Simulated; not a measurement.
Level of theory: DFT PBE, scalar-relativistic, plane waves, PAW, and for the lanthanide a 4f-in-core norm-conserving potential. Cutoff 630 eV, Γ-centred meshes of about 0.25 Å⁻¹ or finer for metals and 0.3 Å⁻¹ for insulators (2π included), Gaussian smearing. No spin polarisation.

Relaxed structures of DyC3, with energies over the first row. Coordination counts C atoms around Dy (those within 1.25 times the shortest such distance or 1.15 times the sum of covalent radii, 1.27 where that leaves under three; a plus sign parts nearer from farther groups).

```json
{"#": "1", "form": "C2", "sites": "Dy 2a; C 2a, 4c", "V (Å³/atom)": "11.8", "coordination": "Dy 10+2", "ΔE (meV/atom)": "0"}
{"#": "2", "form": "P-1", "sites": "Dy 1g; C 2i, 1d", "V (Å³/atom)": "12.2", "coordination": "Dy 10", "ΔE (meV/atom)": "0"}
```

A further structure, relaxed alike:

```cif
data_structure
_symmetry_space_group_name_H-M 'Cmc2_1'
_symmetry_Int_Tables_number 36
_cell_length_a 4.5359
_cell_length_b 6.7806
_cell_length_c 6.7716
_cell_angle_alpha 90.000
_cell_angle_beta 90.000
_cell_angle_gamma 90.000
_cell_volume 208.27
loop_
_atom_site_label
_atom_site_type_symbol
_atom_site_symmetry_multiplicity
_atom_site_Wyckoff_symbol
_atom_site_fract_x
_atom_site_fract_y
_atom_site_fract_z
_atom_site_occupancy
Dy1 Dy 4 a 0.50000 0.33671 0.82022 1
C1 C 4 a 0.50000 0.66149 0.69966 1
C2 C 4 a 0.50000 0.85109 0.64962 1
C3 C 4 a 0.50000 0.96084 0.10050 1
```

Question: Where does it fall in the ranking, and at what energy?

Answer: It is the highest, 148 meV/atom above row 1, with space group Cmc2_1 (No. 36) and 13.0 Å³/atom. Counting C atoms around Dy, this cell has Dy 8+5 and row 1 has Dy 10+2. This cell holds C–C units of three or more atoms (shortest 1.32 Å); row 1 holds C–C chains (shortest 1.37 Å). Dy has 1 C at 2.35 Å, 7 C at 2.51–2.69 Å and 5 C at 3.04–3.18 Å; around C on its first site lie 1 C at 1.33 Å, 1 Dy at 2.35 Å, 2 C at 2.51 Å, 3 Dy at 2.57–2.69 Å and 1 C at 2.65 Å; around C on its second site lie 2 C at 1.32–1.33 Å and 3 Dy at 2.55–2.57 Å; C on its third site is surrounded by 1 C at 1.32 Å, 2 C at 2.51 Å, 1 Dy at 2.51 Å and 1 C at 2.65 Å.

Even the lowest cell shown lies +0.21 eV/atom against the elements' standard structures at this level. The k mesh leaves some 4 meV/atom of noise in the energy of each metallic cell. In C2, P-1 an odd number of valence electrons (the lanthanide is held trivalent, its 4f shell in the core) allows no gap without spin; another valence of the lanthanide, a larger cell or a magnetic state could open one. With atoms moved at random, row 1 (by 72 meV/atom) fell into a lower structure. Row 2 and the further cell had no clear such test and can be saddle points. Some structure types and database cells were kept out of the candidates from the start, so a known form may be missing.

The lanthanide is trivalent by construction, without f bands, f moments or other valences. The reference runs of the other elements, and any phases without the lanthanide, used 420 eV, which shifts energies against them by under 10 meV/atom. The lanthanide's reference is the lowest of its hcp, dhcp and fcc cells.

Wall time of the runs, where recorded: PBE cell relaxation (3 runs, 4 to 8 atoms), 6.3 to 11 min each on one thread; PBE phonon run, 17 min on 3 threads. They ran on Arm Neoverse V1. Launch command of the longest: `dft run input.yaml --threads 3 --pin off --max-ram 8448MiB --backend cpu --events-out ev --progress --plain --runs-dir out`. Each time covers all that its run computed. The hosts were shared, so the times are rough. The program was a development build.
